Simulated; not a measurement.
Theory: DFT PBE, scalar-relativistic, plane waves, PAW. All cells share a 420 eV cutoff and Γ-centred k meshes spaced at most about 0.3 Å⁻¹ (about 0.25 or finer for metals, 2π included). No spin polarisation.

All energies are static (0 K, no zero-point motion).

Problem. Which of these relaxed structures of MgZnTe3 is the lowest in energy?
A.

```
CELL_PARAMETERS angstrom
5.89687 0.00000 0.00000
0.00000 5.89687 0.00000
0.00000 0.00000 5.12061
ATOMIC_POSITIONS crystal
Mg 0.00000 0.00000 0.00000
Zn 0.50000 0.50000 0.00000
Te 0.50000 0.00000 0.50000
Te 0.00000 0.50000 0.50000
Te 0.50000 0.50000 0.50000
```

B.

```
CELL_PARAMETERS angstrom
3.81721 2.20387 3.18757
-3.81721 2.20387 3.18757
0.00000 -4.40774 3.18757
ATOMIC_POSITIONS crystal
Mg 0.50000 0.50000 0.50000
Zn 0.00000 0.00000 0.00000
Te 0.13765 0.50000 0.86235
Te 0.86235 0.13765 0.50000
Te 0.50000 0.86235 0.13765
```

C.

```
CELL_PARAMETERS angstrom
5.49240 0.00000 0.00000
0.00000 5.49240 0.00000
0.00000 0.00000 5.49240
ATOMIC_POSITIONS crystal
Mg 0.00000 0.00000 0.00000
Zn 0.50000 0.50000 0.50000
Te 0.50000 0.00000 0.00000
Te 0.00000 0.50000 0.00000
Te 0.00000 0.00000 0.50000
```

D.

```
CELL_PARAMETERS angstrom
5.33475 0.00000 0.00000
0.00000 5.33475 0.00000
0.00000 0.00000 5.33475
ATOMIC_POSITIONS crystal
Mg 0.00000 0.00000 0.00000
Zn 0.50000 0.50000 0.50000
Te 0.00000 0.50000 0.50000
Te 0.50000 0.50000 0.00000
Te 0.50000 0.00000 0.50000
```

Solution. B. The next of these, D, lies 0.47 eV/atom higher. Forms: B R32; D cubic perovskite type, Pm-3m; A P4/mmm; C cubic perovskite type, Pm-3m. Counting Te atoms around Mg and Zn (those within 1.25 times the shortest such distance or 1.15 times the sum of covalent radii, 1.27 where that leaves under three; the shortest distance is added where it exceeds 1.18 times the sum of covalent radii): B has Mg 3, Zn 6; D has Mg 12 from 3.8 Å, Zn 6; A has Mg 8 from 3.9 Å, Zn 2; C has Mg 6, Zn 12 from 3.9 Å. A holds Te–Te nets (shortest 2.95 Å) (bonds between like non-metal atoms; other contacts aren't counted). All come from invented guesses.

Spin–orbit coupling, which can matter for Te, is left out. Cells relaxed within their symmetry can be saddle points. Some candidate types were left out of the draw beforehand, so a known form may be missing.
